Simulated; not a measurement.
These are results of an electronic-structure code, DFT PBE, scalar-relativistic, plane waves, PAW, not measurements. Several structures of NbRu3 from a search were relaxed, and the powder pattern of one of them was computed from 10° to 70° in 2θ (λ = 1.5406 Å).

Cu Kα1 powder pattern (kinematic, no thermal factors).
| 2θ (°) | relative intensity |
| --- | --- |
| 37.21 | 25 |
| 41.08 | 25 |
| 42.71 | 100 |
| 56.62 | 14 |
| 67.10 | 17 |

Question: Which structure gives it?
A.

```
Nb Ru
1.0
     3.89382    0.00000    0.00000
     0.00000    3.89382    0.00000
     0.00000    0.00000    3.89382
Nb Ru
1 3
Direct
  0.50000 0.50000 0.50000
  0.50000 0.00000 0.00000
  0.00000 0.50000 0.00000
  0.00000 0.00000 0.50000
```

B.

```
Nb Ru
1.0
     5.57518    0.00000    0.00000
    -2.78759    4.82825    0.00000
     0.00000    0.00000    4.39090
Nb Ru
2 6
Direct
  0.33333 0.66667 0.75000
  0.66667 0.33333 0.25000
  0.16566 0.33133 0.25000
  0.66867 0.83434 0.25000
  0.16566 0.83434 0.25000
  0.83434 0.66867 0.75000
  0.33133 0.16566 0.75000
  0.83434 0.16566 0.75000
```

C.

```
Nb Ru
1.0
     2.76998    0.00000    0.00000
     0.00000    2.76998    0.00000
     0.00000    0.00000    7.76092
Nb Ru
1 3
Direct
  0.00000 0.00000 0.00000
  0.00000 0.00000 0.50000
  0.50000 0.50000 0.26720
  0.50000 0.50000 0.73280
```

Answer: B. Its strongest line, at 2θ = 42.71°, has d = λ/(2 sin θ) = 2.115 Å and is the (2 0 1) reflection of the conventional P6_3/mmc cell with a = 5.575 Å, c = 4.391 Å. The others have their strongest lines at 40.0° (P4/mmm); 40.1° (Pm-3m). In energy it is level with the lowest of those shown within the noise.

These are computed cells and needn't be stable.

Run times: 3 of the runs behind this (PBE cell relaxation; inputs of 4 to 8 atoms) took 9.5 to 61 s of wall time each, on one thread of Intel Xeon Platinum 8488C (Sapphire Rapids). Launch command: `dft run input.yaml --threads 1 --pin off --max-ram 2560MiB --backend cpu --events-out ev --progress --plain --runs-dir out`. The hosts were shared with other jobs. The program was a development build.
